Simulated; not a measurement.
**SrTa₂: from a trial structure to a relaxed crystal**

The calculation used DFT PBE, scalar-relativistic, plane waves, PAW. Cutoff 420 eV, Γ-centred k mesh, Gaussian smearing, no spin polarisation in the final step.

SrTa₂ was placed on the sites of a reported ZrH2 cell (I4/mmm, No. 139), with Sr in place of Zr, Ta in place of H, at a guessed volume.

```xyz
3
Lattice="-2.3310 2.3310 2.9462 2.3310 -2.3310 2.9462 2.3310 2.3310 -2.9462" Properties=species:S:1:pos:R:3 pbc="T T T"
Sr    0.0000    0.0000    0.0000
Ta    0.0000    2.3310    1.4731
Ta    2.3310    0.0000    1.4731
```

Steps on the 6×6×6 mesh (3 atoms). 12 of 13 steps are shown, and the free energy counts from the last. Trial steps that were taken back and renewals of the plane-wave basis can be among the rows.

| step | ΔF (meV/atom) | V (Å³/atom) | P (GPa) |
| --- | --- | --- | --- |
| 1 | 804.9 | 21.34 | 16.72 |
| 2 | 594.4 | 24.03 | 6.24 |
| 3 | 454.3 | 25.67 | 2.26 |
| 4 | 295.7 | 26.52 | 1.65 |
| 5 | 162.1 | 26.98 | 2.66 |
| 6 | 78.2 | 27.56 | 4.54 |
| 8 | 41.0 | 30.27 | -0.20 |
| 9 | 40.1 | 30.44 | -0.02 |
| 10 | 12.2 | 30.44 | 1.21 |
| 11 | 3.8 | 31.75 | 1.29 |
| 12 | 0.3 | 32.21 | 0.13 |
| 13 | 0.0 | 32.21 | 0.13 |

A final relaxation ran on a 12×12×12 mesh. The relaxed crystal, I4/mmm (No. 139):

```cif
data_structure
_symmetry_space_group_name_H-M 'I4/mmm'
_symmetry_Int_Tables_number 139
_cell_length_a 6.2758
_cell_length_b 6.2758
_cell_length_c 4.9409
_cell_angle_alpha 90.000
_cell_angle_beta 90.000
_cell_angle_gamma 90.000
_cell_volume 194.60
loop_
_atom_site_label
_atom_site_type_symbol
_atom_site_symmetry_multiplicity
_atom_site_Wyckoff_symbol
_atom_site_fract_x
_atom_site_fract_y
_atom_site_fract_z
_atom_site_occupancy
Sr1 Sr 2 a 0.00000 0.00000 0.00000 1
Ta1 Ta 4 d 0.00000 0.50000 0.25000 1
```

```json
{
  "Volume per atom": "32.43 Å³",
  "Density": "7.67 g/cm³",
  "Energy over the elements": "1.99 eV/atom",
  "Gap on the 12×12×12 mesh": "0 eV (a metal)"
}
```

Formation energies are uncorrected and refer to the elements' standard structures at the same level.

The final run used a 12×12×12 mesh on its 3-atom cell and 0.10 eV smearing. For metals, differences of a few meV/atom aren't resolved. Spin–orbit coupling is left out.

Symmetry constrained the relaxation, so the result can be a saddle point.

Cost: 3 runs of about 1.7 core-minutes in all, on AMD EPYC 7B13 (Zen 3) (shared hosts).